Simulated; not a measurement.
AgF built on the wurtzite prototype, relaxed with r2SCAN: 4 runs in a plane-wave code, each a calculation of independent-particle optics. Space group P6_3mc (No. 186), hexagonal; conventional cell a = 3.086 Å, c = 7.444 Å, 15.35 Å³ an atom. Ag is surrounded by 4 F at 2.15–2.38 Å; F is surrounded by 4 Ag at 2.15–2.38 Å. Simulation only: spin-unpolarised, and no claim that this is the phase found in nature.

```xyz
4
Lattice="3.0859 0.0000 0.0000 -1.5430 2.6725 0.0000 0.0000 0.0000 7.4439" Properties=species:S:1:pos:R:3 pbc="T T T"
Ag    0.0000    1.7817    0.3217
Ag    1.5430    0.8908    4.0437
F     0.0000    1.7817    2.4697
F     1.5430    0.8908    6.1917
```

On meshes this coarse, single peaks can be features of the mesh. No local fields, no excitons; the zone sum runs over the cells of the mesh, and ε∞ includes the bands left out of the spectrum. Up to four peaks are listed, those above 15 % of the tallest and inside the complete range; the four can differ from row to row. Rows marked drawn have settings drawn at random (some not listed).

```json
{"functional": "PBE", "k mesh": "9×9×4", "broadening (eV)": "0.1", "scissors (eV)": "0.00", "range (eV)": "0–12", "settings": "chosen", "direct gap on the mesh before scissors (eV)": "0.78", "ε∞ xx": "5.52", "ε∞ yy": "5.52", "ε∞ zz": "5.69", "complete up to (eV)": "12.0", "tallest peaks of mean ε₂ (eV)": "2.45 5.60 11.20 11.65"}
{"functional": "PBE", "k mesh": "9×9×4", "broadening (eV)": "0.1", "scissors (eV)": "1.68 (to HSE06)", "range (eV)": "0–12", "settings": "chosen", "direct gap on the mesh before scissors (eV)": "0.78", "ε∞ xx": "4.30", "ε∞ yy": "4.30", "ε∞ zz": "4.36", "complete up to (eV)": "12.0", "tallest peaks of mean ε₂ (eV)": "4.15 7.30 11.15 11.60"}
{"functional": "r2SCAN", "k mesh": "6×6×2", "broadening (eV)": "0.15", "scissors (eV)": "2.50", "range (eV)": "0.5–10", "settings": "drawn", "direct gap on the mesh before scissors (eV)": "1.18", "ε∞ xx": "3.52", "ε∞ yy": "3.52", "ε∞ zz": "3.48", "complete up to (eV)": "10.0", "tallest peaks of mean ε₂ (eV)": "5.45 8.60"}
```

Problem. Estimate from these rows what the further settings give.
```tsv
functional	k mesh	broadening (eV)	scissors (eV)	range (eV)	settings
r2SCAN	9×9×4	0.1	0.00	0–12	chosen
```

Solution.

| functional | k mesh | broadening (eV) | scissors (eV) | range (eV) | settings | direct gap on the mesh before scissors (eV) | ε∞ xx | ε∞ yy | ε∞ zz | complete up to (eV) | tallest peaks of mean ε₂ (eV) |
| --- | --- | --- | --- | --- | --- | --- | --- | --- | --- | --- | --- |
| r2SCAN | 9×9×4 | 0.1 | 0.00 | 0–12 | chosen | 1.18 | 4.50 | 4.50 | 4.56 | 12.0 | 2.80 6.15 10.60 11.90 |

The fundamental gap is indirect (0.37 eV with PBE on 9×9×4); the table holds the direct one.

Spin-orbit coupling is left out.

Timing: 4 timed runs behind this (inputs of 4 atoms) needed 11 to 40 s of wall time each, on 4 threads of Intel Xeon 6975P-C (Granite Rapids). Launch command: `dft run input.yaml --threads 4 --pin off --max-ram 3686MiB --backend cpu --events-out ev --progress --plain --runs-dir out`. The hosts were shared with other jobs. The program was a development build.
